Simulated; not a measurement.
This In₂S structure is the end of a relaxation. The cell was found from a structure generator's guess, not taken from experiment.

Level of theory: DFT PBE, scalar-relativistic, plane waves, PAW. Cutoff 420 eV, Γ-centred mesh, Gaussian smearing, no spin polarisation.

```xyz
6
Lattice="-3.0229 3.0229 4.5086 3.0229 -3.0229 4.5086 3.0229 3.0229 -4.5086" Properties=species:S:1:pos:R:3 pbc="T T T"
In   -1.0797    1.5115    5.6357
In    4.1026    1.5115    1.1271
In    1.5115    1.0797    3.3814
In    1.5115    1.9432   -1.1271
S     0.0000    3.0229    2.2543
S     0.0000    0.0000    0.0000
```

Energies over the elements count from the elements' standard structures at the same level, with no fitted energy shifts.

Q: Find its symmetry and describe it.

A: I-42d (No. 122). Conventional cell: a = 6.046 Å, c = 9.017 Å. In has 2 S at 2.71 Å; S is surrounded by 4 In at 2.71 Å.

Q: How far does it lie from the elements in energy?

A: −0.30 eV/atom. It lies below the elements, which doesn't yet make it stable against other compounds or structures.

Q: Is it a metal?

A: Yes, bands cross the Fermi level on the 6×6×6 mesh, though with few states there, as in a semimetal.

The last run used a 6×6×6 mesh for its 6-atom cell and Gaussian smearing of 0.10 eV. The reference form of S is held partly by dispersion forces, which this level lacks. Symmetry constrained the relaxation, so the result can be a saddle point.

Of two of the runs behind this (PBE cell relaxation; inputs of 6 atoms), the shorter took 31 s of wall time and the longer 2.4 min, on one thread of Intel Xeon Platinum 8259CL (Skylake/Cascade Lake). Launch command: `dft run input.yaml --threads 1 --pin off --max-ram 2560MiB --backend cpu --events-out ev --progress --plain --runs-dir out`. The hosts were shared, so the times are rough. The program was a development build.
